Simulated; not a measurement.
**Two states of CoO**

```
Co O
1.0
     4.36536    2.18268    2.18268
     2.18268    4.36536    2.18268
     2.18268    2.18268    4.36536
Co O
2 2
Direct
  0.00000 0.00000 0.00000
  0.50000 0.50000 0.50000
  0.25000 0.25000 0.25000
  0.75000 0.75000 0.75000
```

Level: PBE, with U_eff = 4.2 eV on Co d (all-electron-ortho-atomic projectors); 420 eV; 7×7×7 Γ-centred mesh; fermi-dirac occupations (width 0.0147 eV); the program, fixed geometry.

State A: Co1 up, Co2 up (collinear spin). State B: Co1 up, Co2 down (collinear spin).

Task: Which state is lower, and how do they differ?

Result: State B is lower by 32.9 meV an atom at zero smearing.

| state | free energy (meV/atom) | largest moment in a small sphere (μB) | net moment (μB/cell) | gap on mesh (eV) | pressure (GPa) | largest force (eV/Å) |
| --- | --- | --- | --- | --- | --- | --- |
| A | 32.9 | 2.64 | 6.00 | 1.21 | -3.4 | 0.00 |
| B | 0.0 | 2.59 | 0.00 | 2.13 | -5.1 | 0.00 |

Origin: a known structure type with other elements, at an estimated volume, so it need not be a known compound. Caveats: gaps of Fe, Co and Ni magnets come out low on these datasets; an odd or shifted mesh can miss the band edges, so this level's true gap may be smaller.

Cost: of two timed runs behind this (inputs of 4 atoms), the shorter needed 35 s of wall time and the longer 2.1 min, on one thread (processor not recorded). The program was a development build.
